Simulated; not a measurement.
Pressure against volume in Si4C

The cell was found from a proposed guess, not taken from experiment.

The calculation used DFT PBE, scalar-relativistic, plane waves, PAW. Cutoff 420 eV, Γ-centred 6×6×6 mesh (10-atom cell), Gaussian smearing of 0.02 eV, no spin polarisation.

Space group I4_1/a:1 (No. 88). a = 7.942 Å, b = 7.942 Å, c = 5.051 Å, α = 90.00°, β = 90.00°, γ = 90.00°
```csv
atom,site,symmetry,x,y,z
Si,16f,1,0.8167,0.0883,0.2100
C,4a,-4..,0.0000,0.0000,0.0000
```

The cell was set to several volumes, with shape and atoms relaxed at each where symmetry leaves them free. Pressure is positive in compression, and energies count from the lowest row.

```
row  V (Å³/atom)  P (GPa)  ΔE (meV/atom)  gap on mesh (eV)
  1       14.017    20.06          107.3              0.62
  2       14.494    13.82           57.0              0.68
  3       14.972        ?              ?                 ?
  4       15.450     3.90            5.7              0.78
  5       15.928    -0.01            0.0              0.83
  6       16.406    -3.36            5.2              0.87
  7       16.884    -6.21           19.5              0.90
  8       17.521    -9.36           50.7              0.95
```

Problem. Find B = −V·ΔP/ΔV from rows 4 and 6 and from rows 1 and 2, and from the two its slope B′ and its value B0 at zero pressure.

Solution. Rows 4 and 6 give −(15.450 + 16.406)/2 × (-3.36 − (3.90))/(16.406 − 15.450) = 121.0 GPa at a mean pressure of 0.27 GPa. Rows 1 and 2 give −(14.017 + 14.494)/2 × (13.82 − (20.06))/(14.494 − 14.017) = 186.5 GPa at a mean pressure of 16.94 GPa. So B′ = (186.5 − 121.0)/(16.94 − (0.27)) = 3.93 and B0 = 121.0 − 3.93 × (0.27) = 119.9 GPa. A third-order Birch–Murnaghan fit to all the energies gives B0 = 120.3 GPa and B′ = 4.2.

Problem. Estimate the pressure and energy of row 3.

Solution. From row 5, V0 = 15.928 × (1 + (-0.01)/119.9) = 15.927 Å³/atom. Murnaghan's form P = (B0/B′)·[(V0/V)^B′ − 1] gives (119.9/3.93) × [(15.927/14.972)^3.93 − 1] = 8.39 GPa; the computed pressure is 8.48 GPa, so the estimate is off by -0.09 GPa. The work of compression from row 4, with the mean of the two pressures, gives ΔE = 5.7 + (8.39 + 3.90)/2 × (15.450 − 14.972)/160.2 × 1000 = 24.0 meV/atom (1 eV/Å³ = 160.2 GPa); the computed value is 23.9 meV/atom.

Problem. Fit the gap against pressure through the other rows and estimate it at the computed pressure of row 3.

Solution. Over the 7 rows the mean pressure is 2.6914 GPa and the mean gap is 0.804 eV. The sums of products of deviations are S_xx = 695.4 and S_xy = -7.688, so the slope is -7.688/695.4 = -0.01106 (r = -1.00, rms misfit 0.01 eV). At 8.48 GPa the line gives 0.804 + (-0.01106) × (8.48 − 2.6914) = 0.74 eV. The computed value is 0.73 eV, so the line is off by +0.01 eV, no more than the largest miss among the fitted rows (0.01 eV).

Kohn–Sham gaps at this level usually fall short of measured ones. All volumes keep the k mesh of the relaxed cell. A later test with randomly moved atoms came back to the same energy, though modes that don't fit the test's cell weren't probed.

Wall times with 10 atoms in the input, where recorded: PBE fixed-volume relaxation (6 runs), 44 to 50 s each; PBE cell relaxation (2 runs), 42 to 52 s each. They ran on one thread of Intel Xeon at 2.7 GHz. Launch command: `dft run input.yaml --threads 1 --pin off --max-ram 2560MiB --backend cpu --events-out ev --progress --plain --runs-dir out`. The times give a sense of scale, and aren't a controlled comparison. The hosts were shared, so the times are rough. The program was a development build.
